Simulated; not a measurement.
# Relaxing magnesium (diamond)

Level of theory: DFT, revPBE, plane waves (420 eV) with PAW, scalar-relativistic. (PAW data from PBE, frozen cores regenerated.)

k-point mesh 9×9×9, Fermi-Dirac smearing 0.1 eV, no spin polarisation. Cell and atoms relax.

Starting structure:

```yaml
crystal:
  lattice:
    - [0.0, 3.1538244874, 3.1538244874]
    - [3.1538244874, 0.0, 3.1538244874]
    - [3.1538244874, 3.1538244874, 0.0]
  atoms:
    - { symbol: Mg, position: [0.125, 0.125, 0.125] }
    - { symbol: Mg, position: [0.875, 0.875, 0.875] }
hamiltonian:
  xc: revpbe
  pseudopotentials:
    kind: paw
    paw:
      Mg: "pseudopotentials/Mg.paw"
basis:
  ecutwfc: 420
  fft_grid_basis: typed
kpoints:
  mp_grid: { grid: [9, 9, 9], shift: [0, 0, 0] }
magnetization:
  spin_polarized: false
scf:
  occupations: { method: fermi_dirac, width: 0.1 }
relax:
  max_steps: 60
  f_tol: 0.01
  cell: {}
```

Problem. The pressure at the start is 5.1 GPa. By how much does the volume change?

Solution. From 31.37 to 41.91 Å³ per atom, 33.6 %. The final cell has a = 6.947 Å.

Problem. How much energy does the relaxation gain?

Solution. 133.7 meV per atom.

Path of the relaxation (the plane waves are chosen anew near the end, which can shift the energy a little):

```
step  E − E(final) (meV/atom)  V (Å³/atom)  P (GPa)  max force (eV/Å)
   0                   133.69       31.370     5.14             0.000
   1                    32.70       36.091     2.02             0.000
   2                     3.75       39.967     0.49             0.000
   3                     1.31       41.390     0.07             0.000
   4                     1.26       41.632     0.01             0.000
   5                     0.07       41.632     0.07             0.000
   6                     0.00       41.907     0.01             0.000
   7                     0.00       41.907     0.01             0.000
```

Timing: the revPBE relaxation behind this (2 atoms in its input) needed 5.8 s of wall time on 2 threads (processor not recorded). The program was a development build.
